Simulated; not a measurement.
# ZrS2: the cost of one run

Method: reference: DFT, HSE06, plane waves, PAW.

1 further run of the same task is left out (it didn't finish).

### Step 1. The structure to begin with

It takes space group R3m (No. 160, trigonal). The conventional cell has a = 3.565 Å, b = 3.565 Å, c = 18.518 Å, α = 90.00°, β = 90.00°, γ = 120.00°. Zr (site symmetry 3m) has 6 S at 2.58 to 2.59 Å as nearest neighbours. S (site symmetry 3m) has 3 Zr at 2.59 Å as nearest neighbours. Around S (site symmetry 3m) lie 3 Zr at 2.58 Å.

Structure file:

```cif
data_structure
_symmetry_space_group_name_H-M 'P 1'
_symmetry_Int_Tables_number 1
_cell_length_a 6.5069
_cell_length_b 6.5069
_cell_length_c 6.5069
_cell_angle_alpha 31.796
_cell_angle_beta 31.796
_cell_angle_gamma 31.796
_cell_volume 67.93
loop_
_atom_site_label
_atom_site_type_symbol
_atom_site_fract_x
_atom_site_fract_y
_atom_site_fract_z
_atom_site_occupancy
Zr1 Zr 0.99988 0.99988 0.99988 1
S1 S 0.41789 0.41789 0.41789 1
S2 S 0.24889 0.24889 0.24889 1
```

### Step 2. The reference run

Input file input.yaml:

```yaml
crystal:
  lattice:
    - [1.7823799421, 1.0290575394, 6.1727897769]
    - [-1.7823799421, 1.0290575394, 6.1727897769]
    - [0.0, -2.0581150787, 6.1727897769]
  atoms:
    - { symbol: Zr, position: [-0.0001166496, -0.0001166496, -0.0001166496] }
    - { symbol: S, position: [0.4178923881, 0.4178923881, 0.4178923881] }
    - { symbol: S, position: [0.2488909281, 0.2488909281, 0.2488909281] }
kpoints:
  mp_grid: { grid: [4, 4, 4] }
hamiltonian:
  xc: hse06
scf:
  occupations: { method: fixed }
  n_extra_bands: 4
output:
  forces: true
  stress: true
  eigenvalues: true
```

Command:

```
dft run input.yaml --threads 4 --pin off --max-ram 3686MiB --backend cpu --events-out ev --progress --plain --runs-dir out
```

Q: Estimate wall time and peak memory on 4 threads of Arm Neoverse N1, shared host.

About 20 s, with a peak of 0.97 GiB.
